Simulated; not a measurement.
**A sheet of BAsCl2 under strain**

A free-standing layer, 4 atoms in a cell of 3.502 × 3.502 Å at 120° (chair type), 4.62 Å between its outer nuclei, built from a prototype, its stability not tested in these runs. The program: PBE+D3(BJ), PAW, 420 eV, 9×9×1 mesh. It is strained by x per cent equally along both axes, atoms relaxed; y is the tensile stress along x per length. The small cell can't ripple, as a free sheet would under compression.

```
x (%) y (N/m)
 -4.0    -5.44
 -2.0    -2.42
  0.0     0.00
  2.0     1.89
  4.0        ?
  7.0     4.84
```

**Question.** Fit y = c1 x + c2 x² to the other rows, give the stiffness, and predict the missing row.

**Answer.** Least squares on the rows shown. y = 1.110 x − 0.06015 x². The stiffness C11 + C12 is 100 c1 = 111 N/m. At x = 4.0 the fit asked for gives 3.48 N/m. The run gave 3.33 N/m, so the fit is 0.15 N/m too high, 1.5 % of the span of the series, against an rms of 0.05 N/m on the fitted rows. With a term in x³ added, a fit to the same known rows predicts 3.34 N/m, so most of the miss is curvature that the known rows already hold.

Wall times with 4 atoms in the input, where recorded: PBE+D3(BJ) cell relaxation, 23 s; PBE+D3(BJ) relaxation (5 runs), 46 to 77 s each. They ran on one thread (processor not recorded). This isn't a like-for-like benchmark. The program was a development build.
